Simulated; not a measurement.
The elements of this relaxed trial crystal are hidden behind letters.

```
lattice vectors (Å)
   5.9527    0.0000    0.0000
   0.0000    5.9527    0.0000
   0.0000    0.0000    5.5726
fractional positions
X 0.5000 0.5000 0.0000
X 0.0000 0.0000 0.0000
X 0.1467 0.6467 0.8157
X 0.6467 0.8533 0.1843
X 0.3533 0.1467 0.1843
X 0.8533 0.3533 0.8157
Z 0.1879 0.6879 0.4391
Z 0.6879 0.8121 0.5609
Z 0.3121 0.1879 0.5609
Z 0.8121 0.3121 0.4391
```

All numbers below come from DFT PBE, scalar-relativistic, plane waves, PAW. The final run on the 10-atom cell used 420 eV, a Γ-centred 6×6×6 mesh, 0.02 eV smearing and no spin polarisation.

* Space group: P-42_1m (No. 113)
* Conventional cell: a = 5.953 Å, c = 5.573 Å
* Volume per atom: 19.75 Å³
* Density: 2.61 g/cm³
* Formation energy: −0.276 eV/atom
* Gap on the 6×6×6 mesh of the 10-atom cell: 0.36 eV

Energies are uncorrected and count from the elements' standard states at the same level.

**Question.** X is a p-block element of period 3 and Z is a p-block element of period 3. Which elements are they?

**Answer.** X = Si, Z = Cl, so the formula is Si3Cl2. Density times volume gives a mean mass of 2.61 × 19.75/1.6605 = 31.0 u per atom, and this set has 31.0 u. Among the elements that the hints allow, noble gases aside, only these give it. Around Si on a site of symmetry -4 lie 4 Si at 2.50 Å; Si on a site of symmetry m has 1 Cl at 2.13 Å and 3 Si at 2.47–2.50 Å; around Cl lies 1 Si at 2.13 Å.

No dispersion correction is applied, so the spacing and binding between layers, chains or molecules are poorly described. Kohn–Sham gaps at this level usually fall short of measured ones. A later test with randomly moved atoms came back to the same energy, though modes that don't fit the test's cell weren't probed. Small gaps are read on the mesh alone, and bands can cross between its points.

Timing: of two of the runs behind this (PBE cell relaxation; inputs of 10 atoms), the shorter took 35 s of wall time and the longer 45 s, on one thread of AMD EPYC 9R45 (Zen 5). Launch command: `dft run input.yaml --threads 1 --pin off --max-ram 2560MiB --backend cpu --events-out ev --progress --plain --runs-dir out`. The hosts were shared with other jobs. The program was a development build.
